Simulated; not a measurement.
# GeSe2: the cost of one run

Method: DFT LDA, scalar-relativistic, plane waves, PAW.

### Step 1. The system as given

It takes space group I-42d (No. 122, tetragonal). The conventional cell has a = 5.937 Å, b = 5.937 Å, c = 9.571 Å, α = 90.00°, β = 90.00°, γ = 90.00°. Around Ge (site symmetry -4) lie 4 Se at 2.37 Å. Se (site symmetry 2) is surrounded by 2 Ge at 2.37 Å.

Coordinates:

```
CELL_PARAMETERS angstrom
-2.96832 2.96832 4.78565
2.96832 -2.96832 4.78565
2.96832 2.96832 -4.78565
ATOMIC_POSITIONS crystal
Ge 0.75000 0.25000 0.50000
Ge 0.00000 0.00000 0.00000
Se 0.63704 0.62500 0.51204
Se 0.37500 0.88704 0.01204
Se 0.87500 0.36296 0.98796
Se 0.11296 0.12500 0.48796
```

Source of the structure: the Materials Project (structure only).

(A quick probe on a coarse mesh, which set the mesh and smearing, is not shown.)

### Step 3. The relaxation

input.yaml

```yaml
crystal:
  lattice:
    - [-2.9683150457, 2.9683150457, 4.7856540259]
    - [2.9683150457, -2.9683150457, 4.7856540259]
    - [2.9683150457, 2.9683150457, -4.7856540259]
  atoms:
    - { symbol: Ge, position: [0.75, 0.25, 0.5] }
    - { symbol: Ge, position: [0.0, 0.0, 0.0] }
    - { symbol: Se, position: [0.63704322, 0.625, 0.51204322] }
    - { symbol: Se, position: [0.375, 0.88704322, 0.01204322] }
    - { symbol: Se, position: [0.875, 0.36295678, 0.98795678] }
    - { symbol: Se, position: [0.11295678, 0.125, 0.48795678] }
basis:
  ecutwfc: 420
kpoints:
  mp_grid: { grid: [6, 6, 6] }
hamiltonian:
  xc: lda
  pseudopotentials: { kind: paw, paw: { folder: soft_1 } }
scf:
  occupations: { method: gaussian, width: 0.02 }
output:
  forces: true
  stress: true
  eigenvalues: true
  write_density: true
  write_potential: true
  elf: true
  volumetric_format: npy
relax:
  adjacent_minimum: "off"
  f_tol: 0.005
  max_steps: 80
  cell: { stress_tol: 0.05 }
```

Started as:

```sh
dft run input.yaml --threads 4 --pin off --max-ram 8192MiB --backend cpu --events-out ev --progress --plain --runs-dir out
```

**Question.** How long does this run take on 4 threads of Arm Neoverse V1, shared host, and how much memory does it need?

About 76 s, with a peak of 0.63 GiB.
